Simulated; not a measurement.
MoS2 with arsenic replacing S: Gradients around a point defect

Defect: arsenic replacing S, cell charge -1, 36 atoms; a supercell of MoS2 (space group P6_3/mmc) built from an entry of the Crystallography Open Database (COD), with the ions relaxed around the defect (PBE).

```
CELL_PARAMETERS angstrom
9.50700 0.00000 0.00000
-3.16900 5.48887 0.00000
0.00000 0.00000 12.32400
ATOMIC_POSITIONS crystal
Mo 0.11116 0.33339 0.24996
Mo 0.11113 0.83336 0.24960
Mo 0.44443 0.33329 0.24966
Mo 0.44444 0.83338 0.24966
Mo 0.77773 0.33328 0.24961
Mo 0.77780 0.83340 0.24958
Mo 0.22274 0.16560 0.75167
Mo 0.22275 0.66846 0.75173
Mo 0.55606 0.16725 0.75180
Mo 0.55609 0.66682 0.75118
Mo 0.88737 0.16557 0.75141
Mo 0.88832 0.66622 0.75062
As 0.11129 0.33350 0.60816
S 0.11114 0.83325 0.62434
S 0.44408 0.33305 0.62472
S 0.44411 0.83305 0.62492
S 0.77785 0.33274 0.62429
S 0.77832 0.83442 0.62423
S 0.22212 0.16680 0.12286
S 0.22211 0.66640 0.12285
S 0.55554 0.16667 0.12278
S 0.55553 0.66666 0.12284
S 0.88913 0.16688 0.12284
S 0.88893 0.66669 0.12284
S 0.11084 0.33306 0.87575
S 0.10892 0.83172 0.87809
S 0.44535 0.33459 0.87804
S 0.44560 0.83356 0.87796
S 0.77803 0.33506 0.87802
S 0.77772 0.83176 0.87785
S 0.22228 0.16663 0.37680
S 0.22228 0.66682 0.37679
S 0.55552 0.16658 0.37659
S 0.55571 0.66688 0.37658
S 0.88881 0.16659 0.37676
S 0.88877 0.66662 0.37659
```

Atoms are numbered from 1 in the order listed; like atoms form one site, named after its first atom.

The defect sits at fractional position (0.1113, 0.3335, 0.6082).

Level of theory: DFT, r2SCAN, plane waves and PAW, scalar-relativistic, 500 eV cutoff, Γ-centred 3×4×2 k-points, Fermi–Dirac smearing 0.01 eV, cell charge -1.

C_Q = eQV_zz/h, which is 24.18 MHz for Q = 1 b and V_zz = 10²¹ V/m²; η = (V_xx − V_yy)/V_zz.

Moments used: Q(75As) = 311.0 mb; Q(95Mo) = -22.00 mb; Q(33S) = -69.40 mb.

The last gradient column comes from a run on the pure host: its own cell of 6 atoms at the same lattice, r2SCAN, 12×12×3 k-points, ions relaxed with PBE. Small differences can come from the two k-meshes. The host run has forces up to 0.2 eV/Å, so its positions are off equilibrium and its gradients hang on them.

(1) What gradients do the nuclei at and around the defect feel?

## Answers

(1) The run is not spin-polarised.

```
site  atoms alike  distance (Å)  V_zz (10²¹ V/m²)     η  C_Q (MHz)  V_zz (η) in the pure host
  As            1          0.00            -13.34  0.02       -100             S -5.38 (0.00)
 Mo7            2          2.55             -7.88  0.08       4.19               -7.71 (0.00)
Mo11            1          2.55             -7.73  0.16       4.11               -7.71 (0.00)
 S18            1          3.17             -5.33  0.16       8.95               -5.38 (0.00)
 S16            1          3.17             -5.28  0.16       8.87               -5.38 (0.00)
 S15            1          3.17             -5.30  0.16       8.89               -5.38 (0.00)
 Mo6            1          5.44             -7.80  0.01       4.15               -7.71 (0.00)
 S21            1          7.69             -5.42  0.01       9.09               -5.38 (0.00)
```

The nearest sites are listed, then the nearest (where missing) and the farthest of each element: 8 of 33 sites, with |V_zz| up to 8.00 on the others.

Against the pure host, among the host's own atoms, the gradient tensor moves most on Mo11 at 2.55 Å, by 2.34 along its most changed direction (V_zz from -7.71 to -7.73); on S21, the farthest listed (7.69 Å), it moves by 0.04.

The impurity has 3 Mo at 2.55 Å.

The defect repeats with the cell of 36 atoms, so it feels its images. S21 lies about as near to a second image as to the first, so V_zz and η there (zeros too) aren't those beside a lone defect. The shape of the repeated cell lowers the symmetry of the defect's site from 3m to 1, so η and the spread among like neighbours partly reflect the cell. A uniform background compensates the cell's charge. Without spin–orbit coupling (the program notes it for Mo) the gradients can shift by some per cent, and by up to a factor of two as the program warns. At these positions the forces reach 0.4 eV/Å with r2SCAN.

Hardware: 4 threads of Intel Xeon 6975P-C (Granite Rapids) (x86_64; 16 cores open to the job, memory cap 8.0 GiB, no GPU), a shared host with a load of 0.4 a core. Wall time 80 s, CPU time 5.1 min, peak memory 4.8 GiB.
